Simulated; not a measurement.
A set of 12 reactions (ligand exchange), with CCSD(T)/CBS values in kJ/mol:

```
                                                                             reaction      ΔE
`C[SiH]([SiH3])[NH][AlH2]` + `[AlH2][SeH]` → `[AlH2][Se][SiH3]` + `C[SiH2][NH][AlH2]`   -69.1
                                `FC(F)(F)[SiH2]Cl` + `NBO` → `NBO[SiH2]Cl` + `FC(F)F`  -142.4
            `BC(=C)[NH][GeH3]` + `N=C(O)[SiH3]` → `B/N=C(/O)[SiH3]` + `C=C[NH][GeH3]`   -80.4
                        `BN(C)[SiH2]Cl` + `OC[SiH2]Cl` → `BOC[SiH2]Cl` + `CN[SiH2]Cl`    -8.3
                                      `C[SiH](O)C(N)=O` + H–F → `C[SiH](O)F` + `NC=O`  -159.9
                    `C=CN[SiH2][AlH2]` + `[SiH3]S` → `[AlH2][S][SiH3]` + `C=CN[SiH3]`   -79.6
             `C=NB(F)[SiH3]` + `[OH][GeH2][SiH3]` → `[SiH3][O][GeH2][SiH3]` + `C=NBF`  -120.2
                      `[SiH3]SC1CO1` + `CO[SiH](O)F` → `CO[SiH](F)O[SiH3]` + `SC1CO1`   -45.6
                       `C[SiH](C)C#N` + `[NH2][GaH2]` → `C[SiH](C)[NH][GaH2]` + `C#N`   -10.8
                         `F[Si](F)(F)[AlH2]` + `CCCS` → `CCC[S][AlH2]` + `F[SiH](F)F`  -128.9
                   `ClB[SiH]1C[SiH2]1` + `CC(=O)O` → `CC(=O)OBCl` + `C1[SiH2][SiH2]1`   -98.2
                           `[CH3][GeH]([F])[Cl]` + CH₃OH → `C[O][GeH]([F])[Cl]` + CH₄   -40.2
```

Calculated with an electronic-structure code (gas phase, PBE0-D4/def2-TZVP geometries, no zero-point term in ΔE). CBS: MP2 limit from def2 TZ/QZ plus the TZ coupled-cluster correction, frozen cores. This one scheme is used for every species. DFT in def2-TZVPP. B3LYP here is the variant with VWN-RPA as its local correlation; programs differ in this. For Ga, Ge, Se outer-core shells are correlated without core-valence functions, which leaves a few kJ/mol of doubt a bond. Scalar relativity is left out up to krypton. One conformer a species, not always the lowest.

Q: Give the mean, mean absolute and largest difference (level minus CCSD(T)/CBS, kJ/mol) for: PBE0-D4, B3LYP-D4, ωB97X-V, ωB97M-V, B2PLYP, PBE, r2SCAN, B3LYP, SCS-MP2/def2-TZVPP, CCSD(T)/def2-TZVPP, MP2/def2-QZVPP, SCS-MP2/def2-QZVPP, HF/CBS(def2), CCSD/CBS(def2). (An estimate is asked.)

A: the program gave:
```
             level   mean  mean absolute  largest
           PBE0-D4    7.9            9.6     21.0
          B3LYP-D4   -0.6            4.3    -14.1
           ωB97X-V    1.3            4.6      9.2
           ωB97M-V   -0.1            2.8     -6.0
            B2PLYP   -3.7            5.3    -11.8
               PBE   11.8           14.8     29.2
            r2SCAN    2.3            6.6     13.3
             B3LYP   -2.3            7.8    -18.7
SCS-MP2/def2-TZVPP   -6.6            6.6    -10.9
CCSD(T)/def2-TZVPP   -0.6            2.2      4.3
    MP2/def2-QZVPP   -4.1            4.6    -11.1
SCS-MP2/def2-QZVPP   -6.6            6.8    -13.7
      HF/CBS(def2)  -19.1           20.5    -38.6
    CCSD/CBS(def2)   -2.6            3.2     -6.9
```

The largest T1 diagnostic in the set is 0.016, for `C=CN[SiH2][AlH2]` (customary mark 0.02).

CCSD(T)/CBS is a level of theory with its own doubt, and the functionals carry their triple-zeta basis error, so these figures describe this set and don't rank the functionals.

Wall-clock times of runs on species here (2 to 15 atoms): PBE0-D4/def2-TZVPP single point (48 runs), 0.15 to 8 s each on 2 to 4 threads, plus one NVIDIA H100 GPU for 5 of the runs; wB97X-V/def2-TZVPP single point (48 runs), 0.4 to 15 s each on 2 to 4 threads, plus one NVIDIA H100 GPU for 5 of the runs; wB97M-V/def2-TZVPP single point (48 runs), 0.55 to 18 s each on 2 to 4 threads, plus one NVIDIA H100 GPU for 5 of the runs; MP2/def2-QZVPP single point (39 runs), 3.6 to 38 s each on 2 to 4 threads, plus one NVIDIA H100 GPU for 5 of the runs; PBE0-D4/def2-TZVP relaxation (47 runs), 0.76 to 97 s each on 2 to 4 threads, plus one NVIDIA H100 GPU for 6 of the runs; PBE0-D4/def2-TZVP vibrational analysis (35 runs), 1.2 s to 4.5 min each on 2 to 4 threads, plus one NVIDIA H100 GPU for 2 of the runs. They ran on various AMD EPYC, Arm Neoverse and Intel Xeon processors (where recorded). Some hosts and some GPUs were shared, and the program was a development build.
